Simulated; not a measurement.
Trial structure of CdHgTe₂, not yet relaxed:

Space group P-4m2 (No. 115). a = 4.396 Å, b = 4.396 Å, c = 6.217 Å, α = 90.00°, β = 90.00°, γ = 90.00°
```tsv
atom	site	symmetry	x	y	z
Cd	1a	-4m2	0.0000	0.0000	0.0000
Hg	1c	-4m2	0.5000	0.5000	0.5000
Te	2g	2mm.	0.0000	0.5000	0.7500
```

All numbers below come from an electronic-structure code, DFT PBE, scalar-relativistic, plane waves, PAW. Plane waves to 420 eV, a k mesh through Γ of 4×4×4 on the computed 4-atom cell and Gaussian smearing (0.10 eV); no spin polarisation.

Formation energies are uncorrected and refer to the elements' standard structures at the same level. The references include crystalline Hg.

**Question.** What does a single point on this coarse mesh give?

**Answer.** The pressure is 11.1 GPa (the mean over three directions, positive in compression), the largest force is 0.19 eV/Å, and the energy is −0.12 eV/atom against the elements. The shortest distance is 2.69 Å.

**Question.** How much does it gain on relaxing, and where does it end?

**Answer.** Relaxing gains about 0.20 eV/atom (the start's value is from the coarse mesh, so the gain is rough) in 9 ionic steps and ends at −0.32 eV/atom on the finer mesh. The symmetry stays P-4m2 (No. 115). The volume per atom grows by 21.5 %, from 30.0 to 36.5 Å³. The shortest distance goes from 2.69 Å (Cd–Te and Hg–Te) to 2.87 Å (Cd–Te). Conventional cell: a = 4.695 Å, c = 6.622 Å. Cd is surrounded by 4 Te at 2.87 Å; Hg has 4 Te at 2.88 Å; Te has 2 Cd at 2.87 Å and 2 Hg at 2.88 Å.

The last run used a 10×10×8 mesh (in the run's order of axes) for its 4-atom cell and Gaussian smearing of 0.10 eV. These runs have no spin–orbit coupling, which can matter for Hg and Te. The reference form of Te is held partly by dispersion forces, which this level lacks. The relaxation can't lower the symmetry of the start. A structure relaxed within its symmetry needn't be a true minimum.

Wall time of the runs with 4 atoms in the input, where recorded: PBE single point, 3.4 s; PBE cell relaxation (2 runs), 21 s to 1.8 min each. They ran on one thread of Intel Xeon 6975P-C (Granite Rapids). Launch command: `dft run input.yaml --threads 1 --pin off --max-ram 2560MiB --backend cpu --events-out ev --progress --plain --runs-dir out`. This isn't a like-for-like benchmark. The hosts were shared with other jobs. The program was a development build.
